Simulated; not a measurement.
Level of theory: DFT PBE, scalar-relativistic, plane waves, PAW. All cells share a 420 eV cutoff and Γ-centred k meshes spaced at most about 0.3 Å⁻¹ (about 0.25 or finer for metals, 2π included). No spin polarisation in the final relaxations.

These are static total energies at zero pressure.

Two relaxed structures of Al₂BSb₃:

1.

```yaml
crystal:
  lattice:
    - [4.17667, 0.00000, 0.00000]
    - [-2.08834, 3.61711, 0.00000]
    - [0.00000, 0.00000, 10.41738]
  atoms:
    - { symbol: Al, position: [0.00000, 0.00000, 0.74025] }
    - { symbol: Al, position: [0.66667, 0.33333, 0.09535] }
    - { symbol: B, position: [0.33333, 0.66667, 0.42120] }
    - { symbol: Sb, position: [0.00000, 0.00000, 0.99695] }
    - { symbol: Sb, position: [0.33333, 0.66667, 0.64184] }
    - { symbol: Sb, position: [0.66667, 0.33333, 0.35441] }
```

2.

```yaml
crystal:
  lattice:
    - [4.15729, 0.00000, 0.00000]
    - [-2.07865, 3.60032, 0.00000]
    - [0.00000, 0.00000, 20.97060]
  atoms:
    - { symbol: Al, position: [0.66667, 0.33333, 0.50604] }
    - { symbol: Al, position: [0.66667, 0.33333, 0.82908] }
    - { symbol: Al, position: [0.33333, 0.66667, 0.00604] }
    - { symbol: Al, position: [0.33333, 0.66667, 0.32908] }
    - { symbol: B, position: [0.66667, 0.33333, 0.16885] }
    - { symbol: B, position: [0.33333, 0.66667, 0.66885] }
    - { symbol: Sb, position: [0.66667, 0.33333, 0.27933] }
    - { symbol: Sb, position: [0.66667, 0.33333, 0.63523] }
    - { symbol: Sb, position: [0.66667, 0.33333, 0.95656] }
    - { symbol: Sb, position: [0.33333, 0.66667, 0.13523] }
    - { symbol: Sb, position: [0.33333, 0.66667, 0.45656] }
    - { symbol: Sb, position: [0.33333, 0.66667, 0.77933] }
```

**Question.** Which would you expect to be lower, and how large is the difference?

**Answer.** Cell 1 is lower, by 11 meV/atom. Cell 1 has Al and B ordered on zinc blende sites, space group P3m1 (No. 156), 26.2 Å³/atom and no gap on its mesh; cell 2 has Al and B ordered on wurtzite sites, space group P6_3mc (No. 186), 26.2 Å³/atom and no gap. Counting Sb atoms around Al and B (those within 1.25 times the shortest such distance or 1.15 times the sum of covalent radii; a plus sign parts nearer from farther groups), cell 1 has Al 4, B 1+3 and cell 2 has Al 4, B 4. Even the lower one lies +0.18 eV/atom against the reference forms of the elements (uncorrected), so neither is stable at this level. Both come from invented guesses. A third cell relaxed alike, in Cmc2_1, lies 91 meV/atom below the lower of the two.

Spin–orbit coupling, which can matter for Sb, is left out. The zero gap of P3m1, P6_3mc may come from the functional, which often closes small gaps, or the cell may be a true semimetal. Cells relaxed within their symmetry can be saddle points.

The small preference for zinc blende stacking fits the behaviour of weakly polar III–V compounds, where the staggered bond arrangement is usually slightly favoured over the partly eclipsed one of wurtzite. The larger cost, common to both cells, probably comes from size mismatch. Al and B are isovalent, so either ordering satisfies the octet rule, but whole layers of each must share one basal lattice. This compresses the Al–Sb network and leaves boron with one short bond and three stretched, weak ones. The coordinates show this same distortion in both cells, so the labels B 1+3 and B 4 reflect the counting threshold rather than a real change in bonding. Stretching also reduces the bonding–antibonding splitting, which may contribute to the missing gap alongside the functional error. The Cmc2_1 cell gains far more energy than the change of stacking does, which suggests that relieving the boron misfit matters more than the choice between cubic and hexagonal stacking. The 11 meV/atom therefore ranks two strained layered orderings, not the zinc blende and wurtzite families in general.

Time and hardware: 3 of the runs behind this (PBE cell relaxation; inputs of 6 to 12 atoms) took 2.6 to 4.9 min of wall time each, on one thread of Intel Xeon Platinum 8259CL (Skylake/Cascade Lake). Launch command: `dft run input.yaml --threads 1 --pin off --max-ram 2560MiB --backend cpu --events-out ev --progress --plain --runs-dir out`. The hosts were shared, and the program was a development build.
